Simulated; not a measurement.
Ribbons are cut from the relaxed ZnS monolayer (P-6m2, bond 2.24 Å, gap on the mesh 2.55 eV); N counts dimer lines (armchair) or zigzag chains, and the edge energy is per length, the mean of both edges over the sheet.

Theory: DFT PBE, scalar-relativistic, plane waves, PAW.

Cutoff 420 eV, Gaussian smearing of 0.05 eV, energies at zero smearing, symmetry of each start kept, collinear spin where a moment is listed.

```json
{"start": "zigzag, N = 4, edge spins started parallel", "atoms": "8", "k mesh": "1×1×14", "edge energy (eV/Å)": "0.316", "period (Å)": "3.945", "gap on the mesh (eV)": "0", "highest filled level or Fermi level under vacuum (eV)": "4.77", "size of the moment (μB per cell)": "0.61"}
{"start": "zigzag, N = 4, edge spins started opposed", "atoms": "8", "k mesh": "1×1×14", "edge energy (eV/Å)": "0.317", "period (Å)": "3.944", "gap on the mesh (eV)": "0", "highest filled level or Fermi level under vacuum (eV)": "4.77", "size of the moment (μB per cell)": "0.03"}
{"start": "armchair, N = 5", "atoms": "10", "k mesh": "1×1×5", "edge energy (eV/Å)": "0.125", "period (Å)": "6.730", "gap on the mesh (eV)": "2.67", "highest filled level or Fermi level under vacuum (eV)": "-", "size of the moment (μB per cell)": "-"}
```

An odd mesh misses points on the zone edge, so a gap read on it can be too wide.

Edges run without spin may have a lower magnetic state.

Cost: 3 runs of about 22 core-minutes in all, on AMD EPYC 7B13 (Zen 3) (shared hosts).